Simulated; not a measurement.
Molecular dynamics on a 1×1×1 supercell (4 atoms) of InBi2B (ordering on zincblende), relaxed with r2SCAN. Forces come from PBEsol: a Langevin thermostat at fixed volume, 800 K, steps of 1 fs. Spin polarisation is off, nuclei are classical, and the run is far too short for thermal averages. The structure comes from a prototype and may be hypothetical.

```yaml
crystal:
  lattice:
    - [2.1345902575, 1.2324062598, 7.4173014321]
    - [-2.1345902575, 1.2324062598, 7.4173014321]
    - [0.0, -2.4648125195, 7.4173014321]
  atoms:
    - { symbol: B, position: [0.9989194206, -0.0010805794, -0.0010805794] }
    - { symbol: In, position: [0.4951355303, 0.4951355303, 0.4951355303] }
    - { symbol: Bi, position: [0.3637880814, 0.3637880814, 0.3637880814] }
    - { symbol: Bi, position: [0.8921569676, 0.8921569676, 0.8921569676] }
kpoints:
  mp_grid: { grid: [4, 4, 4] }
hamiltonian:
  xc: pbesol
scf:
  occupations: { method: fermi_dirac, width: 0.069 }
md:
  ensemble: nvt_langevin
  temperature: 800
  timestep: 1.0
  n_steps: 40
  initial_velocities: maxwell_boltzmann
  seed: 3673
```

Run as `dft run input.yaml --threads 4 --pin off --max-ram 3686MiB --backend cpu --events-out ev --progress --plain --runs-dir out`. It took 2.3 min on 4 threads of Arm Neoverse N1, with other jobs on the host, load about 0.9 per core; peak host memory 0.49 GiB.

Problem. How do temperature and energy develop?

Solution. The temperature starts at 600 K, is lowest at step 18 (343 K, 18 fs) and ends at 617 K. The thermostat hasn't had time to restore it. The atoms start on their lattice sites with kinetic energy alone, so much of it first passes into potential energy. The first value is 3/4 of the setting, since velocities are drawn without the motion of the centre of mass and T is counted over all atoms. By the last step the atoms have moved 0.13 Å in the root mean square, the drift of the whole cell taken out, 0.19 Å at most.
```
step  t (fs)  T (K)  free energy F from step 0 (meV/atom)  kinetic energy (meV/atom)  largest force (eV/Å)
   0       0    600                                   0.0                       77.6                  0.24
   1       1    672                                   0.4                       86.8                  0.30
   2       2    621                                   1.3                       80.3                  0.36
   3       3    624                                   2.5                       80.6                  0.42
   4       4    600                                   4.1                       77.5                  0.49
   5       5    582                                   5.9                       75.2                  0.57
   6       6    609                                   7.9                       78.7                  0.64
   7       7    739                                  10.4                       95.5                  0.72
   8       8    644                                  13.1                       83.3                  0.80
   9       9    654                                  15.9                       84.6                  0.86
  10      10    654                                  18.8                       84.6                  0.92
  11      11    632                                  21.6                       81.7                  0.98
  12      12    616                                  24.5                       79.6                  1.03
  13      13    655                                  27.8                       84.7                  1.09
  14      14    644                                  31.3                       83.3                  1.15
  15      15    512                                  34.7                       66.1                  1.20
  16      16    434                                  38.0                       56.0                  1.25
  17      17    397                                  40.9                       51.3                  1.29
  18      18    343                                  43.4                       44.3                  1.33
  19      19    428                                  45.6                       55.3                  1.36
  20      20    438                                  47.1                       56.7                  1.37
  21      21    407                                  48.4                       52.6                  1.38
  22      22    532                                  49.5                       68.8                  1.38
  23      23    482                                  50.1                       62.3                  1.37
  24      24    437                                  50.1                       56.4                  1.35
  25      25    451                                  49.7                       58.3                  1.33
  26      26    438                                  49.0                       56.7                  1.31
  27      27    397                                  48.4                       51.3                  1.30
  28      28    440                                  47.7                       56.8                  1.29
  29      29    420                                  46.7                       54.3                  1.27
  30      30    427                                  44.9                       55.2                  1.24
  31      31    487                                  42.3                       62.9                  1.18
  32      32    583                                  39.8                       75.3                  1.16
  33      33    689                                  37.6                       89.0                  1.14
  34      34    693                                  35.1                       89.6                  1.11
  35      35    713                                  32.5                       92.2                  1.09
  36      36    646                                  29.7                       83.5                  1.05
  37      37    591                                  27.2                       76.4                  1.02
  38      38    618                                  24.9                       79.9                  0.98
  39      39    578                                  22.9                       74.7                  0.94
  40      40    617                                  21.1                       79.8                  0.91
```

Positions (Å) and forces (eV/Å) at step 40:
```
B    2.232   1.456   7.371    -0.354  -0.583   0.193
In  -0.020  -0.032  10.940    -0.314  -0.033   0.473
Bi   0.003   0.103   8.097     0.322   0.578  -0.620
Bi  -0.085  -0.029  19.862     0.346   0.038  -0.046
```

Where bands overlap the cell is a metal at that level, and these k meshes limit energies, forces and stress. Overlaps of a few tenths of an eV in semilocal functionals can be an artefact that a hybrid or GW lifts.
